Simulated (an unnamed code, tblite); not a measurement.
# Ga3Bi2N with GFN2-xTB from a Python script

These are simulated results from tblite 0.8.0, not measurements. The cell was built from a prototype and was relaxed with r2SCAN in plane waves (unnamed code). It may be hypothetical. All runs are without spin polarisation.

The symmetry is Imm2 (No. 44, orthorhombic); conventional cell a = 4.003 Å, b = 12.255 Å, c = 5.723 Å, 23.40 Å³ an atom. N is surrounded by 4 Ga at 1.94–2.20 Å; Ga is surrounded by 2 N at 2.20 Å and 2 Bi at 2.77 Å; Bi is surrounded by 4 Ga at 2.72–2.77 Å; Ga is surrounded by 1 N at 1.94 Å and 3 Bi at 2.72–2.76 Å.

tblite solves periodic systems at the zone centre alone, so the script builds a cluster of 3×1×2 conventional cells (72 atoms), which folds in a coarse mesh of k points.

run.py reads:

```python
import json
from ase import Atoms
from ase.build import make_supercell
from ase.units import Bohr, GPa, Hartree
from tblite.interface import Calculator

atoms = Atoms(['N', 'Ga', 'Bi', 'Ga', 'Bi', 'Ga'],
              cell=[[-2.00173244, 6.12762711, 2.86131294], [2.00173244, -6.12762711, 2.86131294], [2.00173244, 6.12762711, -2.86131294]],
              scaled_positions=[[-0.000121107, -0.000121107, 0.0], [0.159191161, 0.659191161, 0.5], [0.327962862, -0.00806833, 0.336031193], [0.674661016, 0.803533303, 0.871127713], [0.655900477, -0.00806833, 0.663968807], [0.93240559, 0.803533303, 0.128872287]],
              pbc=True)
cluster = make_supercell(atoms, [[0, 3, 3], [1, 0, 1], [2, 2, 0]])
calc = Calculator('GFN2-xTB', cluster.numbers, cluster.positions / Bohr, lattice=cluster.cell[:] / Bohr, periodic=cluster.pbc)
calc.set('temperature', 0.02 / Hartree)
calc.set('max-iter', 150)
res = calc.singlepoint()
levels = res.get('orbital-energies') * Hartree
nv = round(res.get('orbital-occupations').sum() / 2)
cells = len(cluster) // len(atoms)
out = {'energy_per_cell': res.get('energy') * Hartree / cells, 'homo': levels[nv - 1], 'lumo': levels[nv],
       'stress': (-res.get('virial') * Hartree / cluster.get_volume() / GPa).tolist(), 'charges': res.get('charges')[:len(atoms)].tolist(), 'electrons': 2 * nv / cells}
json.dump(out, open('results.json', 'w'))
for key, value in out.items():
    print(key, value)
```

Command: `python run.py`.

What it printed:

```
------------------------------------------------------------
  cycle        total energy    energy error   density error
------------------------------------------------------------
      1     -133.0392653058  -1.3341547E+02   4.2402094E-01
      2     -134.0480021849  -1.0087369E+00   4.4468983E-01
      3     -136.7716013977  -2.7235992E+00   3.4418534E-01
      4     -136.1971837943   5.7441760E-01   2.6538786E-01
      5     -136.8044520747  -6.0726828E-01   9.3085806E-02
      6     -136.8587488765  -5.4296802E-02   7.9099916E-02
      7     -136.8601017223  -1.3528458E-03   8.4794769E-02
      8     -136.8152622076   4.4839515E-02   8.2192764E-02
      9     -136.6627185152   1.5254369E-01   8.3647099E-02
     10     -136.7731445249  -1.1042601E-01   5.5701778E-02
     11     -136.6806904609   9.2454064E-02   3.7557211E-02
     12     -136.6931726517  -1.2482191E-02   2.9414664E-02
     13     -136.7017225714  -8.5499197E-03   2.3391176E-02
     14     -136.6900431831   1.1679388E-02   2.4899580E-02
     15     -136.6938128594  -3.7696763E-03   1.6071501E-02
     16     -136.6951280449  -1.3151855E-03   1.1143710E-02
     17     -136.6965534970  -1.4254521E-03   6.5022193E-03
     18     -136.6966651060  -1.1160891E-04   4.1375154E-03
     19     -136.6968640361  -1.9893010E-04   2.3914447E-03
     20     -136.6969660463  -1.0201027E-04   1.6338821E-03
     21     -136.6969963261  -3.0279808E-05   1.0407360E-03
     22     -136.6970023798  -6.0536927E-06   7.8015558E-04
     23     -136.6970113530  -8.9731442E-06   4.0196043E-04
     24     -136.6970131259  -1.7729559E-06   1.9340928E-04
     25     -136.6970132640  -1.3806374E-07   1.2071880E-04
     26     -136.6970133186  -5.4635080E-08   4.2352886E-05
     27     -136.6970133165   2.1435369E-09   2.6034244E-05
     28     -136.6970133214  -4.9437006E-09   1.8993834E-05
------------------------------------------------------------

energy_per_cell -309.9762664889403
homo -7.028493746937046
lumo -7.025290742045326
stress [[-3.061655978385364, 1.3833096484872336e-07, -6.874575948851859e-08], [1.3833096484155045e-07, -9.39304643124441, -0.00032629548195101777], [-6.874575957791365e-08, -0.0003262954819513242, -8.805127086437675]]
charges [-0.5112025539725322, 0.1719454727394119, 0.11119448242253416, 0.058401006937242816, 0.11119809955954318, 0.058406314608101084]
electrons 24.0
```

The cycle table is in hartree for the whole cluster, and the lines after it are in eV (the energy for one cell). The printed stress is in GPa and positive in compression, and the pressure is its mean diagonal.

GFN2-xTB gives no gap at the points read. On the same cell, plane-wave PBE (unnamed code, 8×8×8 k points and the special points) gives no gap (an overlap of 0.36 eV at the points read) and r2SCAN no gap (an overlap of 0.29 eV at the points read); on shared hosts these took about 75 and 140 core-seconds on the 6-atom cell. Spin-orbit coupling, left out in all these runs, can cut or reorder the gap by tenths of an eV, up to about 1 eV with Pb or Bi.

The same script was run on cells scaled at fixed shape and fractional coordinates:

```csv
volume (Å³/atom),energy (meV/atom),"pressure (GPa, positive in compression)",gap (eV)
20.59,79.8,11.85,0.16
21.99,7.3,4.92,0.04
23.40,0.0,-7.09,0.00
24.80,-137.3,-18.83,0.15
26.21,-49.1,-6.24,0.13
```

The pressure crosses zero near 22.6 Å³/atom, but the curve is too rough for a fit. Between some volumes the energy jumps against the pressure, likely to another self-consistent state.

xTB was fitted mostly to molecules, and a small cluster samples few k points, so gaps, pressures and kinks along a curve can be far from a solid's.

Spin-orbit coupling is left out; in compounds of Pb, Bi, Tl or Hg it can lower a gap by up to about 1 eV, split its edges or invert the bands.
